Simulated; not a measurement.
Method: DFT PBE, scalar-relativistic, plane waves, PAW. Cutoff 420 eV, Γ-centred meshes of about 0.25 Å⁻¹ or finer for metals and 0.3 Å⁻¹ for insulators (2π included), Gaussian smearing. No spin polarisation.

Temperature and zero-point effects are left out.

Compare these two cells of Zn4SeO3, each relaxed at this level.

A. Space group I-42m (No. 121), tetragonal, a = 4.933 Å, c = 9.552 Å. Zn has 3 O at 2.02–2.05 Å and 1 Se at 2.39 Å; around Se lie 4 Zn at 2.39 Å; around O on a site of symmetry -42m lie 4 Zn at 2.02 Å; O on a site of symmetry -4 is surrounded by 4 Zn at 2.05 Å.

B. Space group P6_3mc (No. 186), hexagonal, a = 6.936 Å, c = 5.606 Å. Around Zn on a site of symmetry 3m lie 3 O at 2.10 Å and 1 Se at 2.46 Å; around Zn on a site of symmetry m lie 3 O at 2.00–2.02 Å and 1 Se at 2.39 Å; Se has 4 Zn at 2.39–2.46 Å; O has 4 Zn at 2.00–2.10 Å.

Question: Which form is favoured at zero pressure, and by what margin per atom?

Answer: B is lower, by 14 meV/atom. A has Se and O ordered on zinc blende sites, space group I-42m (No. 121), 14.5 Å³/atom and a gap of 0.48 eV on its mesh; B has Se and O ordered on wurtzite sites, space group P6_3mc (No. 186), 14.6 Å³/atom and a gap of 0.59 eV. Both come from trial cells of a structure search.

Kohn–Sham gaps at this level usually fall short of measured ones. With atoms moved at random, A and B came back.

Of two of the runs behind this (PBE cell relaxation; inputs of 8 to 16 atoms), the shorter needed 3.8 min of wall time and the longer 6.5 min, on one thread of Intel Xeon at 2.5 GHz (Skylake/Cascade Lake). Launch command: `dft run input.yaml --threads 1 --pin off --max-ram 2560MiB --backend cpu --events-out ev --progress --plain --runs-dir out`. The hosts were shared, so the times are rough. The program was a development build.
